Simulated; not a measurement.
Computed with DFT PBE, scalar-relativistic, plane waves, PAW. All cells share a 420 eV cutoff and Γ-centred k meshes spaced at most about 0.3 Å⁻¹ (2π included). No spin polarisation in the final relaxations.

These are static total energies at zero pressure.

Two forms of Si₂GeO₆ were relaxed alike.

A.

```cif
data_structure
_symmetry_space_group_name_H-M 'C2'
_symmetry_Int_Tables_number 5
_cell_length_a 8.8049
_cell_length_b 4.9986
_cell_length_c 5.5724
_cell_angle_alpha 90.000
_cell_angle_beta 90.654
_cell_angle_gamma 90.000
_cell_volume 245.23
loop_
_atom_site_label
_atom_site_type_symbol
_atom_site_symmetry_multiplicity
_atom_site_Wyckoff_symbol
_atom_site_fract_x
_atom_site_fract_y
_atom_site_fract_z
_atom_site_occupancy
Si1 Si 4 c 0.73245 0.73410 0.16298 1
Ge1 Ge 2 b 0.00000 0.52965 0.50000 1
O1 O 4 c 0.71311 0.43564 0.05002 1
O2 O 4 c 0.93193 0.32691 0.73267 1
O3 O 4 c 0.85727 0.73853 0.38276 1
```

B.

```cif
data_structure
_symmetry_space_group_name_H-M 'C222'
_symmetry_Int_Tables_number 21
_cell_length_a 5.1693
_cell_length_b 9.1057
_cell_length_c 5.6953
_cell_angle_alpha 90.000
_cell_angle_beta 90.000
_cell_angle_gamma 90.000
_cell_volume 268.08
loop_
_atom_site_label
_atom_site_type_symbol
_atom_site_symmetry_multiplicity
_atom_site_Wyckoff_symbol
_atom_site_fract_x
_atom_site_fract_y
_atom_site_fract_z
_atom_site_occupancy
Si1 Si 4 k 0.75000 0.25000 0.33613 1
Ge1 Ge 2 b 0.50000 0.00000 0.00000 1
O1 O 8 l 0.20830 0.39517 0.82611 1
O2 O 4 h 0.50000 0.28216 0.50000 1
```

**Question.** Which would you expect to be lower, and how large is the difference?

**Answer.** A is lower, by 16 meV/atom. A has space group C2 (No. 5), 13.6 Å³/atom and a gap of 4.56 eV on its mesh; B has space group C222 (No. 21), 14.9 Å³/atom and a gap of 4.46 eV. The denser one is the lower, and pressure would at first widen the difference. In A, around Si lie 4 O at 1.63–1.64 Å; Ge has 4 O at 1.75–1.76 Å; O on its first site has 2 Si at 1.63 Å; 2 more sites not described. In B, Si has 4 O at 1.62–1.63 Å; Ge has 4 O at 1.75 Å; O on a site of symmetry 1 has 1 Si at 1.63 Å and 1 Ge at 1.75 Å; 1 more site not described. Both come from invented guesses.

Kohn–Sham gaps at this level usually fall short of measured ones. Cells relaxed within their symmetry can be saddle points; a later kick test found a lower structure for Si2GeO6 C222.

Cost: of two of the runs behind this (PBE cell relaxation; inputs of 9 atoms), the shorter took 38 s of wall time and the longer 2 min, on one thread of Intel Xeon 6975P-C (Granite Rapids). Launch command: `dft run input.yaml --threads 1 --pin off --max-ram 2560MiB --backend cpu --events-out ev --progress --plain --runs-dir out`. The hosts were shared, and the program was a development build.
